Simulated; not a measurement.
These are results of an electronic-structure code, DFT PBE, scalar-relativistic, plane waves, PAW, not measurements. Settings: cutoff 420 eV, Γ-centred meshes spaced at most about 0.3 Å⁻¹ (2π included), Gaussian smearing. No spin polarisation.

Each guess is relaxed in cell and atoms at zero pressure, on a coarse mesh first where it starts far from rest and then on a converged one. The steps can't lower the symmetry of the start, but it can rise. Energies are static (0 K, no zero-point motion).

Two unrelaxed guesses for Sn2PbO3:

A.

```cif
data_structure
_symmetry_space_group_name_H-M 'Pmmn:1'
_symmetry_Int_Tables_number 59
_cell_length_a 3.9131
_cell_length_b 11.7393
_cell_length_c 4.9773
_cell_angle_alpha 90.000
_cell_angle_beta 90.000
_cell_angle_gamma 90.000
_cell_volume 228.65
loop_
_atom_site_label
_atom_site_type_symbol
_atom_site_symmetry_multiplicity
_atom_site_Wyckoff_symbol
_atom_site_fract_x
_atom_site_fract_y
_atom_site_fract_z
_atom_site_occupancy
Sn1 Sn 4 e 0.00000 0.83333 0.23850 1
Pb1 Pb 2 b 0.00000 0.50000 0.23850 1
O1 O 4 e 0.00000 0.33333 0.00000 1
O2 O 2 a 0.00000 0.00000 0.00000 1
```

B.

```cif
data_structure
_symmetry_space_group_name_H-M 'P4mm'
_symmetry_Int_Tables_number 99
_cell_length_a 3.9131
_cell_length_b 3.9131
_cell_length_c 14.9320
_cell_angle_alpha 90.000
_cell_angle_beta 90.000
_cell_angle_gamma 90.000
_cell_volume 228.65
loop_
_atom_site_label
_atom_site_type_symbol
_atom_site_symmetry_multiplicity
_atom_site_Wyckoff_symbol
_atom_site_fract_x
_atom_site_fract_y
_atom_site_fract_z
_atom_site_occupancy
Sn1 Sn 1 a 0.00000 0.00000 0.07950 1
Sn2 Sn 1 b 0.50000 0.50000 0.25383 1
Sn3 Sn 1 b 0.50000 0.50000 0.58717 1
Sn4 Sn 1 b 0.50000 0.50000 0.92050 1
Pb1 Pb 1 a 0.00000 0.00000 0.41283 1
Pb2 Pb 1 a 0.00000 0.00000 0.74617 1
O1 O 2 c 0.00000 0.50000 0.00000 1
O2 O 2 c 0.00000 0.50000 0.33333 1
O3 O 2 c 0.00000 0.50000 0.66667 1
```

Question: Which guess leads to the lower structure, and by how much?

Answer: A ends lower, by 14 meV/atom. A: Pmmn at 19.1 Å³/atom → Pmmn at 20.1 Å³/atom; B: P4mm at 19.1 Å³/atom → P4mm at 20.1 Å³/atom. Counting O atoms around Pb and Sn (those within 1.25 times the shortest such distance or 1.15 times the sum of covalent radii), the end of A and the end of B both have Sn 4, Pb 4. End of A. Conventional cell: a = 3.964 Å, b = 11.620 Å, c = 5.224 Å. Sn is surrounded by 4 O at 2.20–2.26 Å; around Pb lie 4 O at 2.36–2.42 Å; O on a site of symmetry m has 3 Sn at 2.20–2.26 Å, 1 Pb at 2.42 Å and 4 O at 2.69–2.81 Å; 1 more site not described. End of B. Conventional cell: a = 3.920 Å, c = 15.661 Å. Around Sn on its first site lie 4 O at 2.29 Å; Pb on its first site is surrounded by 4 O at 2.35 Å; O on its first site is surrounded by 4 Sn at 2.24–2.29 Å and 4 O at 2.77 Å; 6 more sites not described.

Ends held by symmetry can be saddle points. Weakly bound directions are ill-defined at this level, which has no dispersion term (Pmmn, P4mm), and this can change margins and order among such cells. These runs have no spin–orbit coupling, which can matter for Pb.
